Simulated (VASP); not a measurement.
RbSb2 under changes of volume

One of the cells (41.860 Å³/atom); the others are scaled copies at fixed shape and fractional positions:

```
Rb Sb
1.0
     2.35029    1.35694    6.56278
    -2.35029    1.35694    6.56278
     0.00000   -2.71389    6.56278
Rb Sb
1 2
Direct
  0.50000 0.50000 0.50000
  0.69676 0.69676 0.69676
  0.30324 0.30324 0.30324
```

The cell was built by a generator and needn't be a form met in nature.

| Property | Result |
| --- | --- |
| Program | VASP 6.6.1 |
| Functional | PBE |
| Potentials or basis | VASP PAW PBE potentials, release 64 (Rb_sv, Sb) |
| Cutoff | 520 eV |
| k mesh | 7 × 7 × 7 |
| Occupations | fermi-dirac, width 0.05 eV |
| Spin | no spin polarisation |

```csv
volume (Å³/atom),energy over the lowest point (meV/atom),pressure (GPa),largest force (eV/Å)
38.577,?,?,?
39.398,30.29,2.6,0.211
40.219,18.28,2.0,0.096
41.860,3.76,0.8,0.107
42.681,0.66,0.3,0.196
43.502,0.00,-0.1,0.278
```

Question: What does the run at 38.577 Å³/atom give?

Answer: Energy over the lowest point 45.89 meV/atom; pressure 3.4 GPa; largest force 0.336 eV/Å.

Worked out: A Birch-Murnaghan fit of order 3 (a polynomial in V^(-2/3)) to the other rows has its minimum at 43.33 Å³/atom with B0 = V·E''(V) = 23 GPa and B' = 4.1 at fixed shape and positions, which overstates the stiffness. It gives 45.91 meV/atom at 38.577 Å³/atom, against the run's 45.89, and -dE/dV = 3.4 GPa, against 3.4.

Energies are extrapolated to zero smearing.

Cost: 6 timed runs behind this (PBE equation of state; inputs of 3 atoms) needed 3 to 4 min of wall time each (median 3.8 min), on one MPI rank of AMD EPYC 7R43 (Zen 3). Launch command: `mpirun -np 1 vasp_std > vasp.out`. The hosts were shared with other jobs, which can slow a run.
